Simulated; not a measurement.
Structure optimisation: bismuth, omega (AlB2-type)

Theory: DFT, revPBE, plane waves (420 eV) with PAW, scalar-relativistic. (PAW data from PBE, frozen cores regenerated.)

k-point mesh 7×7×9, Fermi-Dirac smearing 0.1 eV, no spin polarisation. Cell and atoms relax.

Starting structure:

```yaml
crystal:
  lattice:
    - [5.6460260353, 0.0, 0.0]
    - [-2.8230130177, 4.889601977, 0.0]
    - [0.0, 0.0, 3.4610139597]
  atoms:
    - { symbol: Bi, position: [0.0, 0.0, 0.0] }
    - { symbol: Bi, position: [0.3333333333, 0.6666666667, 0.5] }
    - { symbol: Bi, position: [0.6666666667, 0.3333333333, 0.5] }
hamiltonian:
  xc: revpbe
  pseudopotentials:
    kind: paw
    paw:
      Bi: "pseudopotentials/Bi.paw"
basis:
  ecutwfc: 420
  fft_grid_basis: typed
kpoints:
  mp_grid: { grid: [7, 7, 9], shift: [0, 0, 0] }
magnetization:
  spin_polarized: false
scf:
  occupations: { method: fermi_dirac, width: 0.1 }
relax:
  max_steps: 60
  f_tol: 0.01
  cell: {}
```

Question: What cell does the relaxation end in?

Answer: P6/mmm with a = 5.774 Å, c = 3.396 Å (c/a = 0.588); 32.68 Å³ per atom against 31.85 at the start (2.6 %).

Question: How much energy does the relaxation gain?

Answer: 9.2 meV per atom.

Path of the relaxation (the plane waves are chosen anew near the end, which can shift the energy a little):

```csv
step,E − E(final) (meV/atom),V (Å³/atom),P (GPa),max force (eV/Å)
0,9.19,31.849,1.23,0.000
1,1.84,32.857,-0.29,0.000
2,0.25,32.800,-0.18,0.000
3,0.15,32.684,-0.02,0.000
4,0.00,32.684,-0.02,0.000
```

Cost: the revPBE relaxation behind this (3 atoms in its input) needed 5.3 s of wall time on 2 threads of Intel Xeon 6975P-C (Granite Rapids). The host was shared, and the program was a development build.
